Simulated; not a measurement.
Crystal: CuO.

```xyz
4
Lattice="3.1795 0.0000 0.0000 -1.5898 2.7536 0.0000 0.0000 0.0000 4.4315" Properties=species:S:1:pos:R:3 pbc="T T T"
Cu    0.0000    0.0000    0.0000
Cu    0.0000    0.0000    2.2157
O     0.0000    1.8357    1.1079
O     1.5898    0.9179    3.3236
```

Measurements of this composition are mostly on another form, of space group No. 15.

- Program: an electronic-structure code
- Task: relaxation of cell and atoms
- Functional: PBE
- Potentials or basis: all-electron LAPW, scalar-relativistic
- Basis error allowed: 0.002 eV/atom
- k mesh: 8 × 8 × 5
- Occupations: fermi-dirac, width 0.05 eV
- Spin: no spin polarisation

At the start: volume 9.70 Å³/atom.

Where does the relaxation end?

Over 9 steps the energy falls by 178.0 meV/atom and the volume is 9.69 Å³/atom (-0.1 %); space group P6_3/mmc (No. 194, to 0.05 Å).

Step by step:
```csv
step,energy change (eV),largest force (eV/Å),volume (Å³)
1,0.0000,0.0000,38.80
2,-0.4361,0.0000,38.62
3,-0.6475,0.0000,38.50
4,-0.7095,0.0000,39.00
5,-0.7103,0.0000,38.73
6,-0.7103,0.0000,38.78
7,-0.7118,0.0000,38.78
8,-0.7118,0.0000,38.77
9,-0.7118,0.0000,38.77
```

Final structure:
```xyz
4
Lattice="2.9635 0.0000 0.0000 -1.4817 2.5664 0.0000 0.0000 0.0000 5.0982" Properties=species:S:1:pos:R:3 pbc="T T T"
Cu    0.0000    0.0000    0.0000
Cu    0.0000    0.0000    2.5491
O     0.0000    1.7110    1.2745
O     1.4817    0.8555    3.8236
```

Caveat: the k mesh is thin for a metal, which can move the energy by tens of meV per atom; the run has no spin polarisation.

Timing: the PBE cell relaxation behind this (4 atoms in its input) took 55 s of wall time on 2 threads of Arm Neoverse V1, with a peak memory of 0.41 GiB. Command: `dft run input.yaml --threads 2 --pin off --max-ram 6144MiB --backend cpu --events-out ev --progress --plain --runs-dir out`. The host was shared, and the program was a development build.
